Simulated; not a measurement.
## Formation energy of PbFCl-type LaOF

Level of theory: DFT, PBE, scalar-relativistic, no spin polarisation; plane waves to 420 eV with PAW datasets, Γ-centred 8×8×4 mesh, 0.05 eV Gaussian smearing. The datasets are the program's generated set soft_2.

The Crystallography Open Database holds a cell of this formula and space group, from which this one stands far in volume, proportions or bonds. The database's entry of this formula in the relaxed cell's space group, P4/nmm, has axes of 4.085 × 4.085 × 5.830 Å and 16.21 Å³/atom (2015), the relaxed one 4.040 × 4.040 × 6.022 Å and 16.38.

Symmetry: P4/nmm, No. 129, tetragonal system. The conventional cell has a = 4.040 Å, b = 4.040 Å, c = 6.022 Å, α = 90.00°, β = 90.00°, γ = 90.00°. Around La (site symmetry 4mm) lie 4 O at 2.37 Å and 1 F at 2.43 Å. O (site symmetry -4m2) has 4 La at 2.37 Å as nearest neighbours. F (site symmetry 4mm) is surrounded by 1 La at 2.43 Å. (Neighbours are counted to 15 % beyond the shortest distance.)

The elements were computed in their standard states (gases as isolated molecules) with the same datasets, cutoff and functional. Total energies depend on the potentials used, so only differences within one code and one set of settings carry meaning.

Energy of the relaxed cell (6 atoms, smearing extrapolated to zero): -15263.886 eV. Elements, in eV/atom: La -6250.096, O -564.968, F -805.594.

What is the formation energy?

[-15263.886 − (2 × -6250.096 + 2 × -564.968 + 2 × -805.594)] / 6 = -3.76 eV/atom, or -363 kJ per mole of atoms.

The value is for 0 K, without zero-point energy and without any correction for the binding of gas molecules. Uncorrected semilocal values for oxides, chalcogenides and halides often miss by tenths of an eV an atom. A negative value shows stability against the elements alone, not against other compounds or structures.

Bader charges against formal ones: La +2.12 (+3), O −1.29 (−2), F −0.83 (−1). The cations give up 71 % of the formal charge; Bader charges stay under formal ones because the anions' density reaches into the cations' basins.

Formal charges La³⁺, O²⁻, F⁻ balance and leave closed shells on every ion, so a band insulator is expected, and the gap is 4.40 eV.

Kohn–Sham gaps of semilocal functionals lie under measured ones, often by a third or more. These numbers lack spin–orbit coupling.

Cost: the PBE single point behind this (6 atoms in its input) took 31 s (wall time) on 4 threads of Arm Neoverse N1, with a peak memory of 0.62 GiB. Command: `dft run input.yaml --threads 4 --pin off --max-ram 8192MiB --backend cpu --events-out ev --progress --plain --runs-dir out`. The host was shared with other jobs. The program was a development build.
